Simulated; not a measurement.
Wanted: the native input for a run.

```yaml
Task: density of states
Functional: PBE
Potentials_or_basis: all-electron PAW datasets made for the crystal
Cutoff: 280 eV (chosen from the basis error)
k_mesh: 10 × 10 × 10
Occupations: fermi-dirac, width 0.05 eV
Spin: no spin polarisation
```

Crystal: NbC.

```xyz
2
Lattice="2.7900 0.0000 0.0000 0.0000 2.7900 0.0000 0.0000 0.0000 2.7900" Properties=species:S:1:pos:R:3 pbc="T T T"
Nb    0.0000    0.0000    0.0000
C     1.3950    1.3950    1.3950
```

The cell was built by a generator and needn't be a form met in nature.

These files were run (other wordings do the same):

input.yaml

```yaml
crystal:
  lattice:
    - [2.79005, 0.0, 0.0]
    - [0.0, 2.79005, 0.0]
    - [0.0, 0.0, 2.79005]
  atoms:
    - { symbol: Nb, position: [0.0, 0.0, 0.0] }
    - { symbol: C, position: [0.5, 0.5, 0.5] }
kpoints:
  mp_grid: { grid: [10, 10, 10] }
scf:
  occupations: { method: fermi_dirac, width: 0.05 }
hamiltonian:
  xc: pbe
  pseudopotentials: { kind: all_electron, datasets: crystal }
output:
  forces: true
  stress: true
  eigenvalues: true
  dos: { projected: false, de: 0.1, e_range: [-14, 8] }
```

Potentials or basis: all-electron PAW datasets made for the crystal.

Command:

```bash
$ dft run input.yaml --threads 1 --pin off --max-ram 3072MiB --backend cpu --events-out ev --progress --plain --runs-dir out
```

Results of the run:

```yaml
Pressure: 0.0 GPa
Band_gap_on_the_k_mesh: none (metal or under the smearing width)
```

Caveat: the program warned that the printed levels may be off, so bands, gaps and densities of states are rough; the density of states is complete only up to the lowest level of the last band computed.

Wall time 13 s on 1 thread of Intel(R) Xeon(R) Processor @ 2.50GHz (Skylake/Cascade Lake), on a shared host, peak memory 0.44 GiB.
